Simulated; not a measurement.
# Relaxation of RuN, rocksalt type

The start is RuN, rocksalt type, a known structure type filled with other elements, at an estimated volume. Where does it settle when we relax cell and atoms, and what is it like there?

Program: an electronic-structure code. Level of theory: DFT, PBE, collinear spin, plane waves, PAW. These are calculated values, not measurements.

## (1) The structure

The structure is cubic, space group Fm-3m (No. 225). The conventional cell has a = 4.265 Å, b = 4.265 Å, c = 4.265 Å, α = 90.00°, β = 90.00°, γ = 90.00°. Ru (site symmetry m-3m) has 6 N at 2.13 Å as nearest neighbours. Around N (site symmetry m-3m) lie 6 Ru at 2.13 Å.

Its coordinates follow in the input file.

The first density is read from a saved solution for the starting cell.

## (2) The relaxation

input.yaml

```yaml
crystal:
  lattice:
    - [4.26546119, 2.13273059, 2.13273059]
    - [2.13273059, 4.26546119, 2.13273059]
    - [2.13273059, 2.13273059, 4.26546119]
  atoms:
    - { symbol: Ru, position: [0.0, 0.0, 0.0], spin: 1.35 }
    - { symbol: Ru, position: [0.5, 0.5, 0.5], spin: -2.0 }
    - { symbol: "N", position: [0.25, 0.25, 0.25] }
    - { symbol: "N", position: [0.75, 0.75, 0.75] }
kpoints:
  mp_grid: { grid: [7, 7, 7], shift: [0, 0, 0] }
magnetization:
  spin_polarized: true
scf:
  occupations: { method: fermi_dirac }
  lower_state_search: "off"
hamiltonian:
  pseudopotentials: { kind: paw }
  xc: pbe
basis:
  ecutwfc: 420
  fft_grid_basis: typed
relax:
  max_steps: 60
  cell: { p_target: 0.0 }
  f_tol: 0.03
output:
  forces: true
  stress: true
  eigenvalues: true
  bader: true
  populations: true
  elf: true
  write_potential: true
  volumetric_format: npy
  dos:
    e_range: [-12, 8]
    de: 0.05
    projected: { site_lists: { "N": ["N"], Ru: [Ru] } }
  write_density: true
checkpoint:
  read: saved_state
```

On the command line:

```sh
dft run input.yaml --threads 2 --pin off --max-ram 4096MiB --backend cpu --events-out ev --progress --plain --runs-dir out
```

What it wrote, cut to the lines that bear on the results:

```text
Warning: checkpoint.read: basis.xc_grid differs: saved 1, current 2 (points along each axis for each point of the dense box; where the key is left out runs that use forces, runs that use the stress, dielectric runs by a finite field, finite-displacement phonons, runs of [...]
Warning: RAYON_NUM_THREADS=2 ignored (pool sized by the plan → 2); use --threads N
[...]
Pseudopotentials: kind: paw
Pseudopotential: Ru, paw, valence charge 16, recommended cutoff 420 eV (normal), Ru.paw
Pseudopotential: N, paw, valence charge 5, recommended cutoff 420 eV (normal), N.paw
Functional definition: PBE
[...]
Crystal: 4 atoms, lattice volume = 38.803 Å³
Basis set: ecut = 420 eV, 731 PW (Γ), exchange–correlation on 72×72×72 points (8 copies of the dense FFT grid, shifted against one another)
Bands: 28, of which v1, the nominal top of the filled ones, is band 21 counted from 1 (20 counted from 0)
Symmetry: 12 space group operations
Space group: R-3m (ITA 166), of the structure as read, at distance tolerance 3.4e-5 Å
Magnetic group: BNS 166.97 (UNI 1327), of the structure as read, at distance tolerance 3.4e-5 Å
k-points: 44 of 343
[...]
Starting moments: Σ|m| = 3.35 μB on 2 of 4 sites; this step starts from the density that it was given
[...]
SCF iter   1: F=—  HF=-12521.601676 eV  |F-HF|=—  |Δ(HF+E_count)|=         —  Δρ=1.32e-2 (↑7.93e-3 ↓1.32e-2)  dr2=1.12e-2  dr2_m=3.30e-3  M=-1.134 μB ∫|m|=1.138 μB  β_m=0.30  ethr=2.66e-5  ⟨swp⟩=2.0  Hψ=14014  notcnv=0
[...]
spin=Collinear: Kerker preconditioning applied to the charge; magnetization (m = ρ↑ − ρ↓) channel mixes plain (no charge-response kernel on spin).
[...]
spin-set hold released at iteration 9 (site moments contracting): the magnetisation degrees of freedom join the quasi-Newton model from the next iteration; the mixer history was flushed
[...]
relax step   1: F+E_penalty+E_count = -12521.74985832 eV  Δ(F+E_penalty+E_count) = +0.000e0 eV  max|allowed force component| = 5.394e-6 eV/Å  Δτ_max = 0.0000 Å  P = +9.929 GPa  Ω = 38.803 Å³  (15 SCF iters, dr2 threshold 1.00e-7 eV, accepted)
[...]
relax step   2: F+E_penalty+E_count = -12521.78279628 eV  Δ(F+E_penalty+E_count) = -3.294e-2 eV  max|allowed force component| = 1.492e-7 eV/Å  Δτ_max = 0.0000 Å  P = +0.305 GPa  Ω = 39.982 Å³  energy of the carried Pulay correction = -3.819e-3 eV  (11 SCF iters, dr2 threshold 4.00e-7 eV, accepted)
[...]
SCF iter   1: F=—  HF=-12521.783116 eV  |F-HF|=—  |Δ(HF+E_count)|=         —  Δρ=3.10e-4 (↑2.78e-4 ↓3.10e-4)  dr2=4.72e-5  dr2_m=1.08e-5  M=-1.317 μB ∫|m|=1.321 μB  β_m=0.30  ethr=1.42e-7  ⟨swp⟩=3.0  Hψ=11401  notcnv=0
```

## (3) More of the same log

The log, continued:

```text
preconditioner: auto → Kerker (q_TF=auto, 2.750 Å⁻¹)  [metal: Δε(μ)=0.013 eV  Ē_g=9.557 eV  σ=0.100 eV  W_gap=0.03  n_scr=16 (ndim 8)  ℏωp=29.9 eV  f_vac=0.000  D(μ)=5.33/eV (n_scr^D=90)]
spin=Collinear: Kerker preconditioning applied to the charge; magnetization (m = ρ↑ − ρ↓) channel mixes plain (no charge-response kernel on spin).
SCF iter   2: F=—  HF=-12521.783119 eV  |F-HF|=—  |Δ(HF+E_count)|=   2.96e-6  Δρ=2.09e-4 (↑1.98e-4 ↓2.09e-4)  dr2=9.43e-6  dr2_m=7.01e-6  M=-1.318 μB ∫|m|=1.321 μB  β_m=0.46  ethr=1.12e-7  ⟨swp⟩=1.0  Hψ=2464  notcnv=0
SCF iter   3: F=—  HF=-12521.783128 eV  |F-HF|=—  |Δ(HF+E_count)|=   8.75e-6  Δρ=1.15e-4 (↑1.15e-4 ↓1.15e-4)  dr2=9.13e-6  dr2_m=2.34e-6  M=-1.318 μB ∫|m|=1.322 μB  β_m=0.59  ethr=2.24e-8  ⟨swp⟩=2.3  Hψ=4154  notcnv=0
SCF iter   4: F=—  HF=-12521.783132 eV  |F-HF|=—  |Δ(HF+E_count)|=   3.92e-6  Δρ=1.14e-4 (↑1.14e-4 ↓8.04e-5)  dr2=2.45e-5  dr2_m=8.71e-7  M=-1.319 μB ∫|m|=1.322 μB  β_m=0.50  ethr=2.17e-8  ⟨swp⟩=2.0  Hψ=3204  notcnv=0
SCF iter   5: F=—  HF=-12521.783132 eV  |F-HF|=—  |Δ(HF+E_count)|=   3.53e-7  Δρ=3.05e-5 (↑3.05e-5 ↓2.31e-5)  dr2=4.04e-7  dr2_m=2.06e-7  M=-1.319 μB ∫|m|=1.323 μB  β_m=0.75  ethr=2.17e-8  ⟨swp⟩=1.0  Hψ=2464  notcnv=0
iter 6 did not close the SCF: its close was put off for a magnetic moment that had not settled (scf_convergence_deferred on its scf_iter line)
SCF iter   6: F=-12521.783132 eV  HF=-12521.783132 eV  |F-HF|=2.59e-8  |Δ(HF+E_count)|=   2.24e-7  Δρ=1.38e-5 (↑1.38e-5 ↓1.14e-5)  dr2=5.12e-8  dr2_m=5.18e-8  M=-1.320 μB ∫|m|=1.324 μB  β_m=0.88  ethr=9.52e-10  ⟨swp⟩=7.6  Hψ=14059  notcnv=0
iter 7 did not close the SCF: its close was put off for a magnetic moment that had not settled (scf_convergence_deferred on its scf_iter line)
SCF iter   7: F=-12521.783132 eV  HF=-12521.783132 eV  |F-HF|=4.37e-8  |Δ(HF+E_count)|=   7.32e-8  Δρ=7.05e-6 (↑7.05e-6 ↓7.03e-6)  dr2=5.30e-8  dr2_m=1.10e-8  M=-1.321 μB ∫|m|=1.324 μB  β_m=0.94  ethr=1.22e-10  ⟨swp⟩=5.1  Hψ=14752  notcnv=0
SCF iter   8: F=-12521.783132 eV  HF=-12521.783132 eV  |F-HF|=4.70e-9  |Δ(HF+E_count)|=   1.25e-8  Δρ=2.93e-6 (↑2.93e-6 ↓2.62e-6)  dr2=6.22e-9  dr2_m=1.90e-9  M=-1.321 μB ∫|m|=1.325 μB  ethr=1.22e-10  ⟨swp⟩=5.0  Hψ=13708  notcnv=0
the starting moments were not kept: 1 of 2 ended reversed and 1 kept their direction, counting a site from 0.1 of the cell's largest site moment. The largest reversed, site 0 (counted from 0, in the order of the report's site_moments_mub), started with +1.35 μB and closes at -4.6e-1 μB in its sphere.
SCF 3 converged in 8 iterations: F = -12521.783132 eV  dr2 = 6.22e-9
relax step   3: F+E_penalty+E_count = -12521.78313181 eV  Δ(F+E_penalty+E_count) = -3.355e-4 eV  max|allowed force component| = 4.719e-6 eV/Å  Δτ_max = 0.0000 Å  P = -0.020 GPa  Ω = 40.025 Å³  energy of the carried Pulay correction = -3.953e-3 eV  (8 SCF iters, dr2 threshold 4.00e-7 eV, accepted)
[... from here on, the SCF cycles and remarks between the steps are left out ...]
relax step   4: F+E_penalty+E_count = -12521.78519408 eV  Δ(F+E_penalty+E_count) = -2.062e-3 eV  max|allowed force component| = 2.133e-5 eV/Å  Δτ_max = 0.0000 Å  P = -0.102 GPa  Ω = 40.030 Å³  energy of the carried Pulay correction = -3.968e-3 eV  (8 SCF iters, dr2 threshold 4.00e-7 eV, accepted)
relax step   5: F+E_penalty+E_count = -12521.79487958 eV  Δ(F+E_penalty+E_count) = -9.685e-3 eV  max|allowed force component| = 2.539e-6 eV/Å  Δτ_max = 0.0000 Å  P = -0.334 GPa  Ω = 40.029 Å³  energy of the carried Pulay correction = -3.960e-3 eV  (9 SCF iters, dr2 threshold 4.00e-7 eV, accepted)
relax step   6: F+E_penalty+E_count = -12521.83680649 eV  Δ(F+E_penalty+E_count) = -4.193e-2 eV  max|allowed force component| = 1.494e-6 eV/Å  Δτ_max = 0.0000 Å  P = -1.157 GPa  Ω = 39.990 Å³  energy of the carried Pulay correction = -3.824e-3 eV  (12 SCF iters, dr2 threshold 4.00e-7 eV, accepted)
relax step   7: F+E_penalty+E_count = -12521.98852976 eV  Δ(F+E_penalty+E_count) = -1.517e-1 eV  max|allowed force component| = 1.853e-6 eV/Å  Δτ_max = 0.0000 Å  P = -1.768 GPa  Ω = 39.660 Å³  energy of the carried Pulay correction = -2.743e-3 eV  (11 SCF iters, dr2 threshold 4.00e-7 eV, accepted)
relax step   8: F+E_penalty+E_count = -12522.08006702 eV  Δ(F+E_penalty+E_count) = -9.154e-2 eV  max|allowed force component| = 1.857e-6 eV/Å  Δτ_max = 0.0000 Å  P = -0.172 GPa  Ω = 38.987 Å³  energy of the carried Pulay correction = -5.364e-4 eV  (10 SCF iters, dr2 threshold 4.00e-7 eV, accepted)
relax step   9: F+E_penalty+E_count = -12522.08109882 eV  Δ(F+E_penalty+E_count) = -1.032e-3 eV  max|allowed force component| = 5.794e-6 eV/Å  Δτ_max = 0.0000 Å  P = +0.114 GPa  Ω = 38.884 Å³  energy of the carried Pulay correction = -1.944e-4 eV  (8 SCF iters, dr2 threshold 4.00e-7 eV, accepted)
relax step  10: F+E_penalty+E_count = -12522.08117316 eV  Δ(F+E_penalty+E_count) = -7.434e-5 eV  max|allowed force component| = 7.102e-6 eV/Å  Δτ_max = 0.0000 Å  P = -0.004 GPa  Ω = 38.919 Å³  energy of the carried Pulay correction = -3.110e-4 eV  (7 SCF iters, dr2 threshold 4.00e-7 eV, accepted)
relax step  11: F+E_penalty+E_count = -12522.10279129 eV  Δ(F+E_penalty+E_count) = -2.162e-2 eV  max|allowed force component| = 7.721e-6 eV/Å  Δτ_max = 0.0000 Å  P = +0.675 GPa  Ω = 38.919 Å³  stress off target by 1.14e0 GPa  SCF on the basis re-selected at this cell (its energy is not comparable with the rows above)  (8 SCF iters)
relax step  12: F+E_penalty+E_count = -12522.10340343 eV  Δ(F+E_penalty+E_count) = -6.121e-4 eV  max|allowed force component| = 7.474e-6 eV/Å  Δτ_max = 0.0000 Å  P = -0.098 GPa  Ω = 38.979 Å³  energy of the carried Pulay correction = -2.005e-4 eV  (7 SCF iters, dr2 threshold 4.00e-7 eV, accepted)
relax step  13: F+E_penalty+E_count = -12522.10344669 eV  Δ(F+E_penalty+E_count) = -4.327e-5 eV  max|allowed force component| = 4.600e-6 eV/Å  Δτ_max = 0.0000 Å  P = +0.001 GPa  Ω = 38.967 Å³  energy of the carried Pulay correction = -1.610e-4 eV  (7 SCF iters, accepted)
iter 1 solved again at ethr=6.80e-9 eV; its pass at ethr=3.10e-3 eV (dr2=2.86e-6 eV) is discarded
SCF iter   1: F=—  HF=-12522.103593 eV  |F-HF|=—  |Δ(HF+E_count)|=         —  Δρ=1.46e-5 (↑1.46e-5 ↓1.46e-5)  dr2=3.63e-8  dr2_m=4.60e-12  M=-0.000 μB ∫|m|=0.000 μB  β_m=0.30  ethr=6.80e-9  ⟨swp⟩=3.4  Hψ=17756  notcnv=0
spin=Collinear: Kerker preconditioning applied to the charge; magnetization (m = ρ↑ − ρ↓) channel mixes plain (no charge-response kernel on spin).
SCF iter   2: F=—  HF=-12522.103593 eV  |F-HF|=—  |Δ(HF+E_count)|=   6.34e-8  Δρ=1.03e-5 (↑1.03e-5 ↓1.03e-5)  dr2=1.72e-8  dr2_m=3.27e-12  M=-0.000 μB ∫|m|=0.000 μB  β_m=0.62  ethr=8.65e-11  ⟨swp⟩=2.1  Hψ=3126  notcnv=0
SCF iter   3: F=—  HF=-12522.103594 eV  |F-HF|=—  |Δ(HF+E_count)|=   7.22e-8  Δρ=1.24e-6 (↑1.22e-6 ↓1.24e-6)  dr2=7.64e-10  dr2_m=6.73e-13  M=-0.000 μB ∫|m|=0.000 μB  β_m=0.61  ethr=4.10e-11  ⟨swp⟩=2.0  Hψ=3517  notcnv=0
SCF iter   4: F=—  HF=-12522.103594 eV  |F-HF|=—  |Δ(HF+E_count)|=  8.33e-10  Δρ=3.65e-7 (↑3.65e-7 ↓3.52e-7)  dr2=7.56e-11  dr2_m=3.26e-13  M=-0.000 μB ∫|m|=0.000 μB  β_m=0.70  ethr=1.82e-12  ⟨swp⟩=2.1  Hψ=3687  notcnv=0
SCF iter   5: F=-12522.103594 eV  HF=-12522.103594 eV  |F-HF|=1.46e-11  |Δ(HF+E_count)|=  6.55e-11  Δρ=1.18e-7 (↑1.10e-7 ↓1.18e-7)  dr2=2.26e-11  dr2_m=1.11e-13  M=-0.000 μB ∫|m|=0.000 μB  ethr=1.00e-12  ⟨swp⟩=5.0  Hψ=9557  notcnv=0
the starting moments were not kept: the SCF closed with an absolute magnetisation of 7.3e-7 μB, where they sum to 3.35 μB in size (2 sites). That is at most 0.1 of that sum. Measured as dr2_m measures the in/out step, that magnetisation stands 1.6e-13 eV from none, at or under the dr2_threshold of 4.0e-11 eV: it is no larger than a step whose dr2_m would equal this threshold.
SCF 14 converged in 5 iterations: F = -12522.103594 eV  dr2 = 2.26e-11
relax step  14: F+E_penalty+E_count = -12522.10359351 eV  Δ(F+E_penalty+E_count) = -1.468e-4 eV  max|allowed force component| = 4.614e-6 eV/Å  Δτ_max = 0.0000 Å  P = -0.002 GPa  Ω = 38.967 Å³  stress off target by 2.42e-2 GPa  SCF on the basis re-selected at this cell (its energy is not comparable with the rows above)  (5 SCF iters)
basis re-selected at this cell: Δ(F+E_penalty+E_count) = -1.468e-4 eV, ΔP = -0.003 GPa vs the last step (what re-selecting the basis moved, of the pressure what is left beyond the Pulay correction that the steps carried, after the strain that the cell walked since its last selection, with what the two solves' SCF thresholds leave and, on support functions, any second-order correction that the steps lacked; it is no measure of the basis error at this ecutwfc). This SCF's stress stands 2.42e-2 GPa from its target on what of the cell is left free (relax.cell.stress_tol is 5.00e-2 GPa) and its largest allowed force component is 4.61e-6 eV/Å (relax.f_tol is 3.00e-2 eV/Å): within both
SCF converged after 5 iterations
Magnetization: -0.0000 μB (21.0000 up, 21.0000 down)
Absolute magnetization: 0.0000 μB (∫|ρ↑−ρ↓|, with the PAW one-centre terms)
Spin contamination: 0.0000 ħ² per cell (⟨S²⟩ above its minimum at these occupations)
Per-site moments (μB) at R_I (Å): [(-1.95141662879223e-7, 0.8898697797326146), (-3.8707987430958304e-7, 0.8898694222694313), (-3.6495866582104034e-10, 0.8898694222694313), (-3.6495869952566775e-10, 0.8898694222694313)]
Free energy (F): -12522.103594 eV
Harris-Foulkes:  -12522.103594 eV  (|F-HF|=1.46e-11)
Internal energy: -12521.996982 eV  (E = F + TS)
E sigma→0 (E₀):  -12522.050288 eV
Entropy (-TS):   -0.106612 eV (-26.653 meV/atom)
Fermi energy:    20.657004 eV
--- Per-component energies (eV) ---
  E_band       = -100.123686
  E_kinetic    = 1287.845569
  E_local      = -2908.523456  (includes V_loc(G=0)·N_el)
  E_nonlocal   = 782.820039
  E_hartree    = 924.082827
  E_xc         = -498.843535
  E_vxc        = -628.205410  (∫ρ·V_xc dr)
  E_paw        = -7176.694339  (= ΣΔE_a)
  E_vpaw       = -482.225784  (= ΣTr[D̂ρ^β])
  E_aug_tail   = -0.000248  (compensation charges beyond the density's cutoff)
  E_ewald      = -4932.683839
  E_smearing   = -0.106612  (= −TS)
  E_closure    = -0.000000  (closes the sum)
  Σ components = -12522.103594   (vs F -12522.103594, Δ=0.00e0)
--- Forces (eV/Å), atoms counted from 1 ---
  atom   1  Ru     0.00000000    -0.00000000     0.00000000
  atom   2  Ru     0.00000000     0.00000000     0.00000000
  atom   3  N      0.00000461     0.00000461     0.00000461
  atom   4  N     -0.00000461    -0.00000461    -0.00000461
  max |Σ_I F_I| component: 8.47e-22 eV/Å
--- Stress (GPa, compression-positive) ---
       -0.002313      -0.010932      -0.010932
       -0.010932      -0.002313      -0.010932
       -0.010932      -0.010932      -0.002313
  P = ⅓ Tr σ = -0.0023 GPa (-0.023 kbar)
--- Band table (eV; the first three rows and the last of 88) ---
  k-point 0 ↑: bands = ["-52.8023", "-52.7114", "-22.9979", "-22.8343", "-22.8343", "-22.7066", "-22.7066", "-22.4578", "3.1484", "6.3492", "11.7624", "12.7176", "12.7176", "16.5215", "16.5215", "18.0230", "18.0230", "18.8789", "18.9824", "18.9824", "19.0749", "20.7912", "20.7912", "21.9636", "25.4302", "25.6270", "25.8832", "25.8832"]
  k-point 1 ↑: bands = ["-52.7959", "-52.7139", "-22.9676", "-22.8536", "-22.8344", "-22.7411", "-22.7192", "-22.4813", "3.4514", "6.0035", "12.1441", "12.9547", "13.3666", "15.5998", "15.9972", "16.5283", "18.3621", "18.4900", "19.4364", "19.6472", "20.3029", "20.5227", "21.2881", "21.6641", "24.2836", "25.4529", "26.3381", "27.3696"]
  k-point 2 ↑: bands = ["-52.7788", "-52.7221", "-22.8954", "-22.8836", "-22.8310", "-22.8203", "-22.7511", "-22.5487", "4.1612", "5.4527", "12.9627", "13.5545", "14.0655", "14.4601", "15.3070", "15.4518", "18.6156", "18.8571", "19.8594", "19.9515", "19.9729", "21.0057", "21.0064", "22.2705", "22.9108", "24.5431", "28.3739", "30.0040"]
  k-point 43 ↓: bands = ["-52.7577", "-52.7523", "-22.8851", "-22.8181", "-22.8101", "-22.7443", "-22.6975", "-22.6509", "4.4812", "4.7360", "13.5203", "13.5913", "13.8166", "15.0179", "15.6475", "16.0878", "17.1232", "18.0220", "18.9844", "19.0062", "19.9914", "20.2177", "21.7678", "21.9119", "23.5854", "24.7151", "28.3417", "28.4952"]
--- Relaxed structure (12 steps of the walk, 12 accepted, 2 SCFs on fresh bases) ---
  F+E_penalty+E_count = -12522.10359351 eV   max|allowed force component| = 4.614e-6 eV/Å   (the final SCF, on the basis selected at the relaxed cell)
  cell:  # Å, volume = 38.9667 Å³
    - [3.99315335471403, 1.6961770995949506, 1.6961770995949506]
    - [1.6961770995949506, 3.99315335471403, 1.6961770995949506]
    - [1.6961770995949506, 1.6961770995949506, 3.9931533547140297]
  atoms:
    - { symbol: Ru, position: [3.14886118159569e-23, -1.980461575245355e-23, -1.5053447224981204e-23] }
    - { symbol: Ru, position: [0.49999999999999994, 0.49999999999999994, 0.5000000000000002] }
    - { symbol: N, position: [0.2499999314544783, 0.2499999314544783, 0.2499999314544783] }
    - { symbol: N, position: [0.7500000685455218, 0.7500000685455218, 0.7500000685455217] }
--- Löwdin populations: 4 sites ---
  site symbol       q [e]    m [muB]
     0     Ru     15.2912    -0.0000
     1     Ru     15.2912    -0.0000
     2      N      5.6449    -0.0000
     3      N      5.6449    -0.0000
  spilling = 0.003043 (of n_electrons = 42.000000)
--- Bader charges: 4 sites ---
  site symbol  charge [e]  shift [e]    m [muB]
     0     Ru      1.0754     0.0027     0.0000
     1     Ru      1.0753     0.0027     0.0000
     2      N     -1.0754     0.0027     0.0000
     3      N     -1.0754     0.0027     0.0000
  estimated error of the sums over rays = 4.8e-4 e
```

Run time: 76 s. Hardware: 2 threads of Arm Neoverse V1, shared host; peak memory 0.41 GiB.

Relaxation path:

```
step  energy from step 1 (eV/cell)  largest force component (eV/Å)  pressure (GPa)  volume (Å³)
   1                        0.0000                          0.0000            9.93        38.80
   2                       -0.0329                          0.0000            0.31        39.98
   3                       -0.0333                          0.0000           -0.02        40.02
   4                       -0.0353                          0.0000           -0.10        40.03
   5                       -0.0450                          0.0000           -0.33        40.03
   6                       -0.0869                          0.0000           -1.16        39.99
   7                       -0.2387                          0.0000           -1.77        39.66
   8                       -0.3302                          0.0000           -0.17        38.99
   9                       -0.3312                          0.0000            0.11        38.88
  10                       -0.3313                          0.0000            0.00        38.92
  11                       -0.3529                          0.0000            0.68        38.92
  12                       -0.3535                          0.0000           -0.10        38.98
  13                       -0.3536                          0.0000            0.00        38.97
  14                       -0.3537                          0.0000            0.00        38.97
```

Step 1 is the start. Steps 11, 14 repeat the geometry before on a plane-wave basis chosen anew for that cell, so the energy can jump there without any move; the table keeps such jumps.

| input's cell | before | after | change |
| --- | --- | --- | --- |
| a (Å) | 5.224 | 4.658 | -10.8 % |
| b (Å) | 5.224 | 4.658 | -10.8 % |
| c (Å) | 5.224 | 4.658 | -10.8 % |
| α (°) | 33.56 | 40.81 | +7.26° |
| β (°) | 33.56 | 40.81 | +7.26° |
| γ (°) | 33.56 | 40.81 | +7.26° |
| volume (Å³/atom) | 9.70 | 9.74 | +0.4 % |

## (4) Total and projected density of states

States per cell by energy window, from dos.tsv and pdos.tsv (tetrahedra; eV from the Fermi level):

```
from    to  total   N p  Ru d
-4.5  -4.0   0.59  0.25  0.33
-4.0  -3.5   0.16  0.05  0.11
-3.5  -3.0   0.55  0.21  0.33
-3.0  -2.5   0.91  0.28  0.61
-2.5  -2.0   1.29  0.27  1.00
-2.0  -1.5   1.36  0.21  1.10
-1.5  -1.0   2.17  0.26  1.87
-1.0  -0.5   1.84  0.29  1.50
-0.5   0.0   1.72  0.29  1.36
 0.0   0.5   1.83  0.39  1.38
 0.5   1.0   1.74  0.40  1.23
 1.0   1.5   1.02  0.24  0.65
 1.5   2.0   1.29  0.36  0.75
 2.0   2.5   0.81  0.26  0.44
 2.5   3.0   1.13  0.41  0.59
 3.0   3.5   0.71  0.31  0.36
```

## (5) Charges

By element, from the tables in the log (a charge is positive for electrons lost): Löwdin charges also hold the electrons that the projection spills.

```
element  atoms  Bader charge (e)  Bader volume (Å³)  Löwdin charge (e)
     Ru      2             +1.08               11.2              +0.71
      N      2             -1.08                8.3              -0.65
```

The Löwdin projection spills 0.3 % of the electrons and depends on the orbitals chosen; where it disagrees with Bader's partition, neither is an observable.

## (6) Maps of the fields

Maps in the plane spanned by b and c at height 0.500 along a (axes of the input's cell), one cell: b runs left to right (14 points from zero), c bottom to top (14 points), 41° apart. These are the smooth PAW fields, not the true ones near the nuclei.

Valence density. Ten steps from '0' (0.17 e/Å³) to '9' (10.10 e/Å³), finer at the low end (step k begins (100^(k/10) - 1)/99 of the way up):
```
10123210024443
31233210013454
42345431001344
43357763100134
32247997410012
11136999841000
00013799973100
10001489996311
32100147997422
44310013677533
44431001345432
34543100123321
13444200123210
01344310134431
```

ELF. Ten even steps from '0' (0.09) to '9' (0.79):
```
10135520038996
51011120015999
83133100001699
85137642100158
55116877410013
12204746941000
00002760672000
10001496474022
53100147786115
88510012467315
89961000013313
59995100211101
16998300255310
01588510158851
```

Atoms within 0.2 Å of the plane, in fractions of b and c: Ru at (0.50, 0.50).

(Part 1 of 2 ends here.)
